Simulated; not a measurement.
Computed with an electronic-structure code, DFT PBE, scalar-relativistic, plane waves, PAW. Settings: cutoff 420 eV, Γ-centred meshes spaced at most about 0.3 Å⁻¹, and about 0.25 Å⁻¹ or finer for metals (2π included), Gaussian smearing. No spin polarisation.

Each guess is relaxed in cell and atoms at zero pressure, on a coarse mesh first where it starts far from rest and then on a converged one. The steps can't lower the symmetry of the start, but it can rise. Energies are static (0 K, no zero-point motion).

Two unrelaxed guesses for Sc₂BP₃:

Guess 1.

```
CELL_PARAMETERS angstrom
3.20839 0.00000 0.00000
0.00000 3.20839 0.00000
0.00000 0.00000 9.71384
ATOMIC_POSITIONS crystal
Sc 0.50000 0.50000 0.32482
Sc 0.50000 0.50000 0.67518
B 0.50000 0.50000 0.00000
P 0.00000 0.00000 0.83907
P 0.00000 0.00000 0.16093
P 0.00000 0.00000 0.50000
```

Guess 2.

```
CELL_PARAMETERS angstrom
2.63733 1.52266 4.42349
-2.63733 1.52266 4.42349
0.00000 -3.04532 4.42349
ATOMIC_POSITIONS crystal
Sc 0.12500 0.12500 0.12500
Sc 0.87500 0.87500 0.87500
B 0.50000 0.50000 0.50000
P 0.00000 0.50000 0.50000
P 0.50000 0.00000 0.50000
P 0.50000 0.50000 0.00000
```

**Question.** Which guess leads to the lower structure, and by how much?

**Answer.** Guess 1 ends lower, by 218 meV/atom. Guess 1: P4/mmm at 16.7 Å³/atom → P4/mmm at 15.2 Å³/atom; Guess 2: R-3m at 17.8 Å³/atom → R-3m at 14.6 Å³/atom. The shortest distance is 2.17 Å (P–P) in the end of guess 1 and 2.34 Å (B–P) in the end of guess 2. The end of guess 1 holds P–P pairs (shortest 2.17 Å); in the end of guess 2 the shortest P–P distance is 2.69 Å, near bonding range too. End of guess 1. Conventional cell: a = 3.333 Å, c = 8.210 Å. Sc is surrounded by 1 B at 2.49 Å and 8 P at 2.74–2.86 Å; B is surrounded by 2 Sc at 2.49 Å and 8 P at 2.60 Å; P on a site of symmetry 4mm has 1 P at 2.17 Å, 4 B at 2.60 Å, 4 Sc at 2.74 Å and 1 P at 3.02 Å; 1 more site not described. End of guess 2. Conventional cell: a = 5.376 Å, c = 10.532 Å. Around Sc lie 3 P at 2.59 Å, 1 Sc at 2.87 Å, 6 P at 3.05 Å, 3 B at 3.12 Å and 3 Sc at 3.17 Å; around B lie 6 P at 2.34 Å and 6 Sc at 3.12 Å; around P lie 2 B at 2.34 Å, 2 Sc at 2.59 Å, 4 P at 2.69 Å and 4 Sc at 3.05 Å.

Ends held by symmetry can be saddle points. Neither end is the lowest form computed: that has space group Pm (No. 6) and lies 0.36 eV/atom below the better end. Some candidate types were left out of the draw beforehand, so a known form may be missing.
